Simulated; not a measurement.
# YbPb: reading a single point

```
Pb Yb
1.0
     5.14333   -0.00140    0.01018
     0.00749    5.12256    4.48732
     0.01029   -5.14621    4.51438
Pb Yb
4 4
Direct
  0.01489 0.00672 0.99633
  0.99782 0.48867 0.50600
  0.50486 0.75896 0.25234
  0.47144 0.23396 0.73546
  0.99332 0.49166 0.00988
  0.01825 0.99903 0.49607
  0.49487 0.27049 0.23568
  0.51241 0.75417 0.74796
```

The numbers come from plane-wave PAW DFT: PBE, collinear spin, 420 eV, 4×3×3 (shifted by 0.5, 0, 0 steps) k points, fermi-dirac occupations (width 0.1 eV). Nothing was relaxed.

The state carries no moments; the state need not be the lowest.

**Question.** What is the formation energy?

**Answer.** -0.45 eV an atom against the elements' usual phases (free molecules for gases, crystals otherwise, with no correction for O₂ or N₂), so it is bound against them; other compounds may still compete. Relaxing would lower it.

**Question.** How is the charge shared?

**Answer.** Bader charges in e: Yb +1.10 to +1.14, Pb -1.16 to -1.08. In the mean Yb gives up most and Pb takes most.

**Question.** What happens at the Fermi level?

**Answer.** It is a metal, with about 3.8 states/eV a cell as the mean within 0.25 eV of the Fermi level, mostly Pb p (35 %), Yb d (28 %) and Yb f (28 %).

**Question.** What does the stress say?

**Answer.** The pressure is -0.1 GPa (compression positive), so with the atoms held at these fractions the cell is close to zero pressure.

**Question.** Which atom feels the largest force, and which way?

**Answer.** The largest is on Pb4: 0.77 eV/Å, components (0.54, 0.21, 0.51). It makes 164° with the line to a nearest neighbour, Yb6 at 3.17 Å, pointing away from it.

Origin: a strained cell with displaced atoms, so it need not be a known compound. Caveats: the input typed no starting moments; the k mesh is coarse if the cell is a metal; f levels without a U or exact exchange are poorly placed.

Cost: the run behind this (8 atoms in its input) needed 2.1 min (wall time) on one thread (processor not recorded). The program was a development build.
